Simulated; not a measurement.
# 5 guesses for ZrH2Br and where they end

Theory: DFT PBE, scalar-relativistic, plane waves, PAW. All cells share a 420 eV cutoff and Γ-centred k meshes spaced at most about 0.3 Å⁻¹ (about 0.25 or finer for metals, 2π included). No spin polarisation in the final relaxations.

Each guess was relaxed in cell and atoms at zero pressure, within the symmetry of its start. Temperature and zero-point effects are left out. Coordination counts Br or H atoms around Zr (for each partner element, those within 1.25 times its shortest distance or 1.15 times the sum of covalent radii, where it is the nearest in units of that sum or under 1.3; a plus sign parts groups by distance over the sum of covalent radii).

```csv
guess,made from,start group,V start (Å³/atom),end group,V end (Å³/atom),coordination at the end,gap on mesh (eV),E over the lowest end (meV/atom)
1,Cr2GaC type,P6_3/mmc,13.5,P6_3/mmc,12.7,Zr 12,0,437
2,LiTiTe2 type,P-3m1,16.8,P6/mmm,14.6,Zr 8,0,0
3,MnTlRh2 type,P4/mmm,14.9,?,?,?,?,?
4,LiTiO2 type,P6_3mc,14.3,P6_3mc,13.2,Zr 10,0,40
5,CuCN2 type,Cmcm,15.7,Cmcm,13.1,Zr 12,0,142
```

Guess 3 as it starts:

```yaml
crystal:
  lattice:
    - [3.09303, 0.00000, 0.00000]
    - [0.00000, 3.09303, 0.00000]
    - [0.00000, 0.00000, 6.24013]
  atoms:
    - { symbol: Zr, position: [0.00000, 0.00000, 0.00000] }
    - { symbol: H, position: [0.50000, 0.50000, 0.22606] }
    - { symbol: H, position: [0.50000, 0.50000, 0.77394] }
    - { symbol: Br, position: [0.00000, 0.00000, 0.50000] }
```

Question: Predict the end of this guess and its energy over the lowest end.

Answer: It ends in space group P4/mmm (No. 123), with a = 3.024 Å, c = 5.764 Å, 13.2 Å³/atom and no gap. It lies 0.49 eV/atom over the lowest end, above guess 1 and so the highest of the set. Counting Br or H atoms around Zr, this end has Zr 2+8 and the lowest (guess 2) has Zr 8.

```cif
data_structure
_symmetry_space_group_name_H-M 'P 1'
_symmetry_Int_Tables_number 1
_cell_length_a 3.0242
_cell_length_b 3.0242
_cell_length_c 5.7636
_cell_angle_alpha 90.000
_cell_angle_beta 90.000
_cell_angle_gamma 90.000
_cell_volume 52.71
loop_
_atom_site_label
_atom_site_type_symbol
_atom_site_fract_x
_atom_site_fract_y
_atom_site_fract_z
_atom_site_occupancy
Zr1 Zr 0.00000 0.00000 0.00000 1
H1 H 0.50000 0.50000 0.15284 1
H2 H 0.50000 0.50000 0.84716 1
Br1 Br 0.00000 0.00000 0.50000 1
```

Energies over the elements count from the elements' standard structures at the same level (H₂ as a molecule), with no fitted energy shifts. The references include crystalline Br.

Question: Is the lowest end bound against the elements?

Answer: Yes: its formation energy is −0.60 eV/atom. It lies below the elements, which doesn't yet make it stable against other compounds or structures.

In P6/mmm, P4/mmm an odd number of electrons in the primitive cell allows no gap without spin; a larger cell or a magnetic state could open one. A magnetic state wasn't ruled out in cells without spin, among them P6_3/mmc. The reference form of Br is held partly by dispersion forces, which this level lacks. With hydrogen, zero-point motion can shift formation energies by some tens of meV/atom. Cells relaxed within their symmetry can be saddle points. A lower structure may well exist outside this small set. Some types were kept out of the candidates beforehand, so the set may lack a known form.

Run times: 5 of the runs behind this (PBE cell relaxation; inputs of 4 to 8 atoms) took 26 to 62 s of wall time each (median 42 s), on one thread of Intel Xeon 6975P-C (Granite Rapids). Launch command: `dft run input.yaml --threads 1 --pin off --max-ram 2560MiB --backend cpu --events-out ev --progress --plain --runs-dir out`. The hosts were shared, so the times are rough. The program was a development build.
